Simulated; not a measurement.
Level of theory: DFT PBE, scalar-relativistic, plane waves, PAW. All cells share a 420 eV cutoff and Γ-centred k meshes spaced at most about 0.3 Å⁻¹ (about 0.25 or finer for metals, 2π included). No spin polarisation in the final relaxations.

These are static total energies at zero pressure.

Two forms of Si₃C₂ were relaxed alike.

1.

```yaml
crystal:
  lattice:
    - [4.77217, 0.00000, 0.00000]
    - [-2.38608, 4.13282, 0.00000]
    - [0.00000, 0.00000, 2.76329]
  atoms:
    - { symbol: Si, position: [0.35981, 0.00000, 0.00000] }
    - { symbol: Si, position: [0.00000, 0.35981, 0.00000] }
    - { symbol: Si, position: [0.64019, 0.64019, 0.00000] }
    - { symbol: C, position: [0.33333, 0.66667, 0.50000] }
    - { symbol: C, position: [0.66667, 0.33333, 0.50000] }
```

2.

```yaml
crystal:
  lattice:
    - [3.09931, 0.00000, 0.00000]
    - [-1.54966, 2.68408, 0.00000]
    - [0.00000, 0.00000, 8.02698]
  atoms:
    - { symbol: Si, position: [0.66667, 0.33333, 0.31849] }
    - { symbol: Si, position: [0.33333, 0.66667, 0.68151] }
    - { symbol: Si, position: [0.00000, 0.00000, 0.00000] }
    - { symbol: C, position: [0.66667, 0.33333, 0.66669] }
    - { symbol: C, position: [0.33333, 0.66667, 0.33331] }
```

**Question.** Which form is favoured at zero pressure, and by what margin per atom?

**Answer.** Cell 2 is lower, by 0.39 eV/atom. Cell 1 has space group P-62m (No. 189), 10.9 Å³/atom and no gap on its mesh; cell 2 has space group P-3m1 (No. 164), 13.4 Å³/atom and no gap. Counting C atoms around Si (those within 1.25 times the shortest such distance or 1.15 times the sum of covalent radii; the shortest distance is added where it is long for a bond; a slash parts the counts of unlike sites), cell 1 has Si 4 and cell 2 has Si 3/6 from 3.2 Å. Even the lower one lies +0.58 eV/atom against the reference forms of the elements (uncorrected), so neither is stable at this level. In cell 1, around Si lie 4 C at 2.06 Å; around C lie 6 Si at 2.06 Å. In cell 2, Si on a site of symmetry 3m has 3 C at 1.79 Å, 1 C at 2.79 Å and 9 Si at 3.10–3.12 Å; Si on a site of symmetry -3m is surrounded by 12 Si at 3.10–3.12 Å and 6 C at 3.22 Å; around C lie 3 Si at 1.79 Å, 1 Si at 2.79 Å, 9 C at 3.10–3.22 Å and 3 Si at 3.22 Å. Both come from invented guesses.

Weakly bound directions are ill-defined at this level, which has no dispersion term (P-3m1), and this can change margins and order among such cells. Cells relaxed within their symmetry can be saddle points.

Of two of the runs behind this (PBE cell relaxation; inputs of 5 atoms), the shorter needed 2 min of wall time and the longer 2.6 min, on one thread of Arm Neoverse N1. Launch command: `dft run input.yaml --threads 1 --pin off --max-ram 2560MiB --backend cpu --events-out ev --progress --plain --runs-dir out`. The hosts were shared, so the times are rough. The program was a development build.
